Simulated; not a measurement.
Computed with DFT PBE, scalar-relativistic, plane waves, PAW. All cells share a 420 eV cutoff and Γ-centred k meshes spaced at most about 0.3 Å⁻¹ (about 0.25 or finer for metals, 2π included). No spin polarisation.

All energies are static (0 K, no zero-point motion).

Two forms of Na₂Nb₂O were relaxed alike.

A. Space group P-3m1 (No. 164), trigonal, a = 3.321 Å, c = 10.500 Å. Around Na lie 3 O at 2.22 Å, 3 Na at 2.96 Å and 6 Na at 3.32 Å; around Nb lie 3 Nb at 2.61 Å and 6 Nb at 3.32 Å; around O lie 6 Na at 2.22 Å.

B. Space group P4/mmm (No. 123), tetragonal, a = 2.999 Å, c = 10.645 Å. Na on its first site has 4 O at 2.12 Å, 8 Nb at 2.96 Å and 4 Na at 3.00 Å; Na on its second site has 4 Na at 3.00 Å and 2 Nb at 3.26 Å; Nb has 1 O at 2.06 Å, 4 Na at 2.96 Å, 4 Nb at 3.00 Å and 1 Na at 3.26 Å; O is surrounded by 2 Nb at 2.06 Å and 4 Na at 2.12 Å.

Task: Which is lower in energy, and by how much?

Result: A is lower, by 133 meV/atom. A has space group P-3m1 (No. 164), 20.1 Å³/atom and no gap on its mesh; B has space group P4/mmm (No. 123), 19.1 Å³/atom and no gap. The lower one is the more open, so pressure narrows the difference. Both come from invented guesses.

A magnetic state wasn't ruled out in cells without spin, among them P-3m1, P4/mmm. Cells relaxed within their symmetry can be saddle points.
